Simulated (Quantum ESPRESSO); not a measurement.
# ZrP in Quantum ESPRESSO: notebook, part 3 of 3

Quantum ESPRESSO 7.5. Earlier steps stand in the parts before.

## (4) Work function, PBE

File pw.in:

```
&CONTROL
  calculation = 'scf'
  prefix = 'pwscf'
  outdir = './tmp'
  pseudo_dir = './pseudo'
  tprnfor = .true.
  disk_io = 'low'
/
&SYSTEM
  ibrav = 0
  celldm(1) = 8
  nat = 2
  ntyp = 2
  ecutwfc = 66
  nbnd = 15
  occupations = 'smearing'
  smearing = 'fd'
  degauss = 0.00367493
  assume_isolated = 'esm'
  esm_bc = 'bc1'
/
&ELECTRONS
  conv_thr = 2d-09
  electron_maxstep = 150
  mixing_beta = 0.3
  mixing_mode = 'local-TF'
/
ATOMIC_SPECIES
Zr    91.2240 Zr.upf
P     30.9738 P.upf
CELL_PARAMETERS alat
  1.0201473889603   0.0000000000000   0.0000000000000
 -0.5100725134013   0.8834729469968   0.0000000000000
  0.0000000000000   0.0000000000000   5.6219352207617
ATOMIC_POSITIONS crystal
Zr     0.6666700000    0.3333300000    0.0000000000
P      0.0000000000    0.0000000000    0.0000000000
K_POINTS automatic
7 7 1 0 0 0
```

File pp_density.in:

```
&INPUTPP
  prefix = 'pwscf'
  outdir = './tmp'
  filplot = 'density.dat'
  plot_num = 0
/
&PLOT
  nfile = 1
  filepp(1) = 'density.dat'
  iflag = 3
  output_format = 6
  fileout = 'density.cube'
/
```

File pp_potential.in:

```
&INPUTPP
  prefix = 'pwscf'
  outdir = './tmp'
  filplot = 'potential.dat'
  plot_num = 11
/
&PLOT
  nfile = 1
  filepp(1) = 'potential.dat'
  iflag = 3
  output_format = 6
  fileout = 'potential.cube'
/
```

File pp_elf.in:

```
&INPUTPP
  prefix = 'pwscf'
  outdir = './tmp'
  filplot = 'elf.dat'
  plot_num = 8
/
&PLOT
  nfile = 1
  filepp(1) = 'elf.dat'
  iflag = 3
  output_format = 6
  fileout = 'elf.cube'
/
```

Potentials or basis: PseudoDojo 0.4.1 SR PBE standard.

Started as:

```bash
$ OMP_NUM_THREADS=1 mpirun -n 2 pw.x -nk 2 -in pw.in > pw.out
$ OMP_NUM_THREADS=1 mpirun -n 1 pp.x -in pp_density.in > pp_density.out
$ OMP_NUM_THREADS=1 mpirun -n 1 pp.x -in pp_potential.in > pp_potential.out
$ OMP_NUM_THREADS=1 mpirun -n 1 pp.x -in pp_elf.in > pp_elf.out
```

pw.out:

```text
This program is part of the open-source Quantum ESPRESSO suite
     for quantum simulation of materials; please cite
[... 6 lines left out ...]
     using ibrav=0 with symmetry is DISCOURAGED, use correct ibrav instead

     K-points division:     npool     =       2
     Subspace diagonalization in iterative solution of the eigenvalue problem:
     a serial algorithm will be used

     G-vector sticks info
     --------------------
     sticks:   dense  smooth     PW     G-vecs:    dense   smooth      PW
     Sum        1213    1213    361               187829   187829   29753

     Using Slab Decomposition

     bravais-lattice index     =            0
     lattice parameter (alat)  =       8.0000  a.u.
     unit-cell volume          =    2594.2509 (a.u.)^3
     number of atoms/cell      =            2
     number of atomic types    =            2
     number of electrons       =        17.00
     number of Kohn-Sham states=           15
     kinetic-energy cutoff     =      66.0000  Ry
     charge density cutoff     =     264.0000  Ry
     scf convergence threshold =      2.0E-09
     mixing beta               =       0.3000
     number of iterations used =            8  local-TF  mixing
     Exchange-correlation= PBE
                           (   1   4   3   4   0   0   0)

     Effective Screening Medium Method
     =================================
     Boundary Conditions: Vacuum-Slab-Vacuum
     total charge in unit cell        =   0.0000
     grid points for fit at edges     =        4

     celldm(1)=   8.000000  celldm(2)=   0.000000  celldm(3)=   0.000000
     celldm(4)=   0.000000  celldm(5)=   0.000000  celldm(6)=   0.000000

     crystal axes: (cart. coord. in units of alat)
               a(1) = (   1.020147   0.000000   0.000000 )
               a(2) = (  -0.510073   0.883473   0.000000 )
               a(3) = (   0.000000   0.000000   5.621935 )

     reciprocal axes: (cart. coord. in units 2 pi/alat)
               b(1) = (  0.980251  0.565947 -0.000000 )
               b(2) = (  0.000000  1.131897  0.000000 )
               b(3) = (  0.000000 -0.000000  0.177875 )

     PseudoPot. # 1 for Zr read from file:
     Zr.upf
     Pseudo is Norm-conserving + core correction, Zval = 12.0
     Generated using ONCVPSP code by D. R. Hamann
     Using radial grid of 1622 points,  6 beta functions with:
                l(1) =   0
                l(2) =   0
                l(3) =   1
                l(4) =   1
                l(5) =   2
                l(6) =   2

     PseudoPot. # 2 for P  read from file:
     P.upf
     Pseudo is Norm-conserving + core correction, Zval =  5.0
     Generated using ONCVPSP code by D. R. Hamann
     Using radial grid of 1298 points,  6 beta functions with:
                l(1) =   0
                l(2) =   0
                l(3) =   1
                l(4) =   1
                l(5) =   2
                l(6) =   2

     atomic species   valence    mass     pseudopotential
     Zr               12.00    91.22400     Zr( 1.00)
     P                 5.00    30.97380     P ( 1.00)

      4 Sym. Ops. (no inversion) found

   Cartesian axes

     site n.     atom                  positions (alat units)
         1        Zr     tau(   1) = (   0.5100792   0.2944880   0.0000000  )
         2        P      tau(   2) = (   0.0000000   0.0000000   0.0000000  )

     number of k points=    16  Fermi-Dirac smearing, width (Ry)=  0.0037
                       cart. coord. in units 2pi/alat
        k(    1) = (   0.0000000   0.0000000   0.0000000), wk =   0.0408163
        k(    2) = (   0.0000000   0.1616995   0.0000000), wk =   0.1632653
        k(    3) = (   0.0000000   0.3233990   0.0000000), wk =   0.1632653
        k(    4) = (   0.0000000   0.4850985   0.0000000), wk =   0.1632653
        k(    5) = (   0.1400358   0.2425491   0.0000000), wk =   0.0816327
        k(    6) = (   0.1400358   0.4042486   0.0000000), wk =   0.1632653
[... 8 lines left out ...]
        k(   15) = (   0.4201074   0.7276472   0.0000000), wk =   0.0816327
        k(   16) = (   0.4201074  -0.2425498   0.0000000), wk =   0.0816327

     Dense  grid:   187829 G-vectors     FFT dimensions: (  45,  45, 240)

     Initial potential from superposition of free atoms

     starting charge      16.9975, renormalised to      17.0000

     negative rho (up, down):  1.000E-04 0.000E+00
     Starting wfcs are   14 randomized atomic wfcs +    1 random wfcs

     Self-consistent Calculation

     iteration #  1     ecut=    66.00 Ry     beta= 0.30
     Davidson diagonalization with overlap
     ethr =  1.00E-02,  avg # of iterations = 12.3

     negative rho (up, down):  1.130E-08 0.000E+00

     total energy              =    -115.06987011 Ry
     estimated scf accuracy    <       0.37223666 Ry

     iteration #  2     ecut=    66.00 Ry     beta= 0.30
     Davidson diagonalization with overlap
     ethr =  2.19E-03,  avg # of iterations =  1.4

     negative rho (up, down):  1.758E-05 0.000E+00

     total energy              =    -114.99381838 Ry
     estimated scf accuracy    <       0.21221374 Ry

     iteration #  3     ecut=    66.00 Ry     beta= 0.30
     Davidson diagonalization with overlap
     ethr =  1.25E-03,  avg # of iterations =  3.6

     negative rho (up, down):  1.800E-06 0.000E+00

     total energy              =    -115.03576176 Ry
     estimated scf accuracy    <       0.02377890 Ry

     iteration #  4     ecut=    66.00 Ry     beta= 0.30
     Davidson diagonalization with overlap
     c_bands:  1 eigenvalues not converged
     c_bands:  1 eigenvalues not converged
     c_bands:  2 eigenvalues not converged
     c_bands:  1 eigenvalues not converged
     c_bands:  1 eigenvalues not converged
     c_bands:  2 eigenvalues not converged
     ethr =  1.40E-04,  avg # of iterations = 19.7
[... 166 lines left out ...]
     iteration # 19     ecut=    66.00 Ry     beta= 0.30
     Davidson diagonalization with overlap
     ethr =  1.23E-09,  avg # of iterations =  2.1

     negative rho (up, down):  1.311E-05 0.000E+00

     total energy              =    -115.04618370 Ry
     estimated scf accuracy    <       0.00000003 Ry

     iteration # 20     ecut=    66.00 Ry     beta= 0.30
     Davidson diagonalization with overlap
     ethr =  2.06E-10,  avg # of iterations =  8.7

     negative rho (up, down):  1.313E-06 0.000E+00

     total energy              =    -115.04618350 Ry
     estimated scf accuracy    <       0.00000002 Ry

     iteration # 21     ecut=    66.00 Ry     beta= 0.30
     Davidson diagonalization with overlap
     c_bands:  2 eigenvalues not converged
     ethr =  1.17E-10,  avg # of iterations =  5.2

     End of self-consistent calculation

          k = 0.0000 0.0000 0.0000 ( 23517 PWs)   bands (ev):

   -53.5513 -31.8420 -31.4705 -31.4705 -13.9675  -6.9600  -6.9600  -5.7323
    -3.8605  -2.8599  -2.8598  -0.8640  -0.6175  -0.1480   0.4983

          k = 0.0000 0.1617 0.0000 ( 23556 PWs)   bands (ev):

   -53.5509 -31.8412 -31.4815 -31.4729 -13.8403  -7.0913  -6.7674  -5.8234
    -3.7576  -2.9283  -2.6516  -0.4960  -0.4359   0.1048   0.4438

          k = 0.0000 0.3234 0.0000 ( 23524 PWs)   bands (ev):

   -53.5500 -31.8395 -31.5060 -31.4782 -13.5444  -7.2569  -6.2519  -5.9939
    -3.5187  -3.0738  -2.2158  -1.6305  -0.4157  -0.0188   0.2491

          k = 0.0000 0.4851 0.0000 ( 23452 PWs)   bands (ev):

   -53.5493 -31.8381 -31.5256 -31.4825 -13.2975  -7.2369  -6.1067  -5.6898
    -3.3554  -3.1826  -2.9559  -1.9168  -1.5153   0.4781   1.0627

          k = 0.1400 0.2425 0.0000 ( 23515 PWs)   bands (ev):

   -53.5503 -31.8400 -31.4979 -31.4781 -13.6277  -7.2217  -6.4173  -5.9454
    -3.5872  -3.1152  -2.2369  -1.2222  -0.1430  -0.0799   0.1562

          k = 0.1400 0.4042 0.0000 ( 23471 PWs)   bands (ev):

   -53.5494 -31.8384 -31.5173 -31.4855 -13.3522  -7.2118  -6.0609  -5.8917
    -3.4022  -3.3789  -2.8537  -1.6535  -0.9585   0.2337   0.7802
[... 31 lines left out ...]
          k = 0.2801-0.3234 0.0000 ( 23471 PWs)   bands (ev):

   -53.5494 -31.8384 -31.5173 -31.4855 -13.3522  -7.2118  -6.0610  -5.8916
    -3.4023  -3.3789  -2.8537  -1.6534  -0.9586   0.2335   0.7867

          k = 0.2801-0.1617 0.0000 ( 23524 PWs)   bands (ev):

   -53.5500 -31.8395 -31.5060 -31.4782 -13.5444  -7.2569  -6.2519  -5.9940
    -3.5187  -3.0738  -2.2158  -1.6305  -0.4157  -0.0192   0.2520

          k = 0.4201 0.7276 0.0000 ( 23424 PWs)   bands (ev):

   -53.5491 -31.8377 -31.5258 -31.4889 -13.2262  -7.1086  -6.1023  -5.6256
    -3.6831  -3.4960  -3.1555  -1.4684  -1.3799   0.4758   1.4734

          k = 0.4201-0.2425 0.0000 ( 23452 PWs)   bands (ev):

   -53.5493 -31.8381 -31.5255 -31.4825 -13.2975  -7.2369  -6.1067  -5.6898
    -3.3555  -3.1828  -2.9560  -1.9167  -1.5154   0.4790   1.0692

     the Fermi energy is    -3.6378 ev

!    total energy              =    -115.04618336 Ry
     estimated scf accuracy    <          8.0E-10 Ry
     smearing contrib. (-TS)   =      -0.00235178 Ry
     internal energy E=F+TS    =    -115.04383158 Ry

     The total energy is F=E-TS. E is the sum of the following terms:
     one-electron contribution =      43.81247506 Ry
     hartree contribution      =     -24.92682678 Ry
     xc contribution           =     -24.00233719 Ry
     ewald contribution        =    -109.92714266 Ry

     convergence has been achieved in  21 iterations

     Forces acting on atoms (cartesian axes, Ry/au):

     atom    1 type  1   force =    -0.00000874    0.00000505    0.00000000
     atom    2 type  2   force =     0.00000874   -0.00000505    0.00000000

     Total force =     0.000014     Total SCF correction =     0.000002
     SCF correction compared to forces is large: reduce conv_thr to get better values

=------------------------------------------------------------------------------=
   JOB DONE.
=------------------------------------------------------------------------------=
```

It took 3.4 min on 2 MPI ranks of Arm Neoverse V1, shared host; peak memory 0.7 GiB.

Results:

```yaml
Free_energy: -1565.2831 eV
Band_gap_on_the_k_mesh: none (metal or under the smearing width)
Work_function_of_the_upper_face: 3.64 eV
Work_function_of_the_lower_face: 3.64 eV
```

## (5) Summary

```csv
boundary across the vacuum,tefield,dipfield,emaxpos,eopreg,gap on the mesh (eV),work function (eV)
none,-,-,-,-,none,3.64
dipole,yes,yes,0.7731,0.042,none,3.64
esm,-,-,-,-,none,3.64
```

Alike in all rows: task work function; level PBE; potentials or basis PseudoDojo 0.4.1 SR PBE standard; no spin polarisation; cell as given; k mesh 7 × 7 × 1; cutoff (eV) 898; smearing fermi-dirac 0.05 eV.

Every run on the cell as given and a fine mesh finds a metal.

Total energies depend on the potentials used, so only differences within one code and one set of settings carry meaning.
